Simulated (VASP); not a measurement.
A run of VASP 6.6.1 is set up as follows.

File INCAR:

```
SYSTEM = GaAs
  PREC = Accurate
  ENCUT = 520
  EDIFF = 1E-6
  ISMEAR = 0
  SIGMA = 0.05
  LREAL = .FALSE.
  LASPH = .TRUE.
  NELM = 100
  ALGO = Normal
  ISIF = 2
  LWAVE = .FALSE.
  LCHARG = .TRUE.
  LDIPOL = .TRUE.
  IDIPOL = 3
  DIPOL = 0.5 0.5 0.500
  GGA = CA
  LELF = .TRUE.
  LVHAR = .TRUE.
  LVACPOTAV = .TRUE.
```

Contents of KPOINTS:

```
Automatic mesh
0
G
  8 6 1
  0 0 0
```

File POSCAR:

```
GaAs                                    
1.0
    3.9672366900      0.0000000000      0.0000000000
    0.0000000000      5.6105200000      0.0000000000
    0.0000000000      0.0000000000     30.3944291800
  Ga              As            
     6     6
Direct
     0.0000000000000000    0.0562689195506247    0.3515217663296999
     0.5000000000000000    0.4789875634855887    0.3988249476146724
     0.0000000000000000    0.9835302364713540    0.4686269407105566
     0.5000000000000000    0.4835302364713538    0.5313730592894437
     0.0000000000000000    0.9789875634855887    0.6011750523853274
     0.5000000000000000    0.5562689195506249    0.6484782336703000
     0.5000000000000000    0.2652465149515018    0.3285084112117051
     0.0000000000000000    0.7304069778273623    0.4028233274822685
     0.5000000000000000    0.2355597877135687    0.4659231236069584
     0.0000000000000000    0.7355597877135689    0.5340768763930417
     0.5000000000000000    0.2304069778273623    0.5971766725177315
     0.0000000000000000    0.7652465149515018    0.6714915887882950
```

Potentials or basis: VASP PAW LDA potentials, release 64 (Ga_d, As).

Launch:

```console
$ cat potpaw_LDA.64/Ga_d/POTCAR potpaw_LDA.64/As/POTCAR > POTCAR
$ mpirun -np 1 vasp_std > vasp.out
```

Q: Estimate the ionisation potential of the upper face.

A: 5.08 eV.

Q: Estimate the largest force.

A: 0.019 eV/Å.

Forces on the atoms (eV/Å):
```
Ga   0.000  0.001  0.011
Ga   0.000  0.009 -0.002
Ga   0.000  0.002  0.001
Ga   0.000  0.002 -0.001
Ga   0.000  0.009  0.002
Ga   0.000  0.001 -0.011
As   0.000 -0.009  0.017
As   0.000  0.000  0.003
As   0.000 -0.002  0.013
As   0.000 -0.002 -0.013
As   0.000  0.000 -0.003
As   0.000 -0.009 -0.017
```

Time and hardware: the VASP run behind this took 19 min on one MPI rank of Intel Xeon 6975P-C (Granite Rapids). The host was shared with other jobs.
